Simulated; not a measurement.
## Sn3Pb2S5 and its competing phases

These are results of DFT PBE, scalar-relativistic, plane waves, PAW, not measurements. All cells share a 420 eV cutoff and Γ-centred k meshes spaced at most about 0.3 Å⁻¹ (2π included). No spin polarisation.

Energies over the elements count from the elements' standard structures at the same level, with no fitted energy shifts. The references include grey tin.

All energies are static (0 K, no zero-point motion). No dispersion correction is applied, so the spacing and binding between layers, chains or molecules are poorly described (SnS Pnma). These runs have no spin–orbit coupling, which can matter for Pb. The reference form of S is held partly by dispersion forces, which this level lacks.

The competitors are the elements and 9 reference phases of this chemical system (from databases or known types, among them PbS, PbS2, Sn2S3, Sn3Pb, SnPb, SnPb3, SnPbS2, SnS), relaxed at the same level; other known phases may be missing.

The candidate was reached from: Sn and Pb ordered on rock salt sites.

```xyz
10
Lattice="3.6557 -2.0888 0.0000 3.6557 2.0888 0.0000 -2.3321 0.0000 17.0620" Properties=species:S:1:pos:R:3 pbc="T T T"
Sn    4.8804    0.0000   16.9690
Sn    2.4193    0.0000   13.6275
Sn    4.7889    0.0000    6.7669
Pb   -0.1109    0.0000   10.1985
Pb    2.2858    0.0000    3.3394
S    -0.1992    0.0000   15.2609
S     4.6469    0.0000   11.9294
S     2.1888    0.0000    8.3919
S    -0.2686    0.0000    5.0688
S     4.5858    0.0000    1.5310
```

Problem. Where does it stand against these competitors?

Solution. Not stable. Its formation energy is -0.464 eV/atom. The lowest competing mixture at this composition is this:

```
phase      space group  source  share of atoms  ΔE_f (eV/atom)
  PbS  Fm-3m (No. 225)     COD          0.4000          -0.550
  SnS    Pnma (No. 62)     COD          0.6000          -0.457
```

The mixture lies at -0.494 eV/atom, and the candidate lies 30 meV/atom above it. The candidate matches no cell in the subsets of the Crystallography Open Database and the Materials Project at hand. Such a margin is small enough for a metastable phase. Whether it is a true minimum wasn't tested by phonons.
